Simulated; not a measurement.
A crystal relaxed with r2SCAN has space group R3m:H (No. 160) and a = 3.793 Å, c = 18.605 Å.

| atom | site | x | y | z |
| --- | --- | --- | --- | --- |
| Sb | 3a | 0.6667 | 0.3333 | 0.3330 |
| Xx | 3a | 0.3333 | 0.6667 | 0.1670 |
| B | 3a | 0.3333 | 0.6667 | 0.0386 |
| B | 3a | 0.6667 | 0.3333 | 0.2115 |

With r2SCAN the valence top lies at Γ and the conduction bottom at F, 0.70 eV higher; the smallest vertical gap, at Γ, is 1.01 eV. The HSE06 gap is indirect, 1.08 eV (Γ to F), below the direct gap of 1.48 eV at Γ. PBE gives an indirect gap of 0.59 eV, from Γ to F; the least direct gap is 0.88 eV at Γ. Meshes: r2SCAN 8×8×8, HSE06 6×6×6, PBE 8×8×8.

Question: Which element is Xx?
A. As
B. P
C. Bi
D. N

Answer: C. Xx is Bi: BiB2Sb as one 4-atom ordering (R3m) on the zincblende lattice. Sb has 4 B at 2.26–2.31 Å; Bi has 4 B at 2.34–2.39 Å; B has 3 Sb at 2.31 Å and 1 Bi at 2.39 Å; B has 1 Sb at 2.26 Å and 3 Bi at 2.34 Å.

The cell comes from a prototype generator: it can be a known phase or a hypothetical one. Spin polarisation is off.

Spin-orbit coupling is left out; in compounds of Pb, Bi, Tl or Hg it can lower a gap by up to about 1 eV, split its edges or invert the bands.

Cost: 6 timed runs behind this (inputs of 4 atoms) needed 6.3 s to 5.1 min of wall time each (median 33 s), on 2 threads of Intel Xeon 6975P-C (Granite Rapids). Of these: PBE band structure, 6.3 s; r2SCAN single point, 10 s; r2SCAN relaxation, 43 s; HSE06 single point, 5.1 min. Each time covers all that its run computed. The hosts were shared, so the times are rough. The program was a development build.
